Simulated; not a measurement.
# Structure relaxation of BRu

These are results of DFT PBE, scalar-relativistic, plane waves, PAW, not measurements. Cutoff 420 eV, Γ-centred k mesh, Gaussian smearing, no spin polarisation in the final step.

BRu was placed on the sites of a reported PdO cell (P4_2/mmc, No. 131), with B in place of Pd, Ru in place of O, at a guessed volume.

```
CELL_PARAMETERS angstrom
2.93088 0.00000 0.00000
0.00000 2.93088 0.00000
0.00000 0.00000 5.15331
ATOMIC_POSITIONS crystal
B 0.50000 0.00000 0.00000
B 0.00000 0.50000 0.50000
Ru 0.00000 0.00000 0.25000
Ru 0.00000 0.00000 0.75000
```

Cell and atoms relax at zero pressure; the relaxation can't lower the symmetry of the start. After a coarse first stage the cell is made exact in the group found at 0.06 Å.

Formation energies are uncorrected and refer to the elements' standard structures at the same level.

Problem. Which crystal results?

Solution. It keeps P4_2/mmc (No. 131). Conventional cell: a = 2.912 Å, c = 5.796 Å. B has 4 Ru at 2.05 Å; Ru has 4 B at 2.05 Å.

Space group P4_2/mmc (No. 131). a = 2.912 Å, b = 2.912 Å, c = 5.796 Å, α = 90.00°, β = 90.00°, γ = 90.00°
| atom | site | symmetry | x | y | z |
| --- | --- | --- | --- | --- | --- |
| B | 2d | mmm. | 0.5000 | 0.0000 | 0.0000 |
| Ru | 2e | -4m2 | 0.0000 | 0.0000 | 0.2500 |

Problem. What are its volume, energy, density and gap?

Solution. The volume per atom is 12.29 Å³. The density is 7.56 g/cm³ and the energy over the elements is 0.21 eV/atom. The gap on the 16×16×8 mesh is 0 eV (a metal).

The final run used a 16×16×8 mesh on its 4-atom cell and 0.10 eV smearing. The k mesh leaves about 4 meV/atom of noise in metals. Symmetry constrained the relaxation, so the result can be a saddle point.

Cost: 3 runs of about 0.89 core-minutes in all, on Arm Neoverse V2 (shared hosts).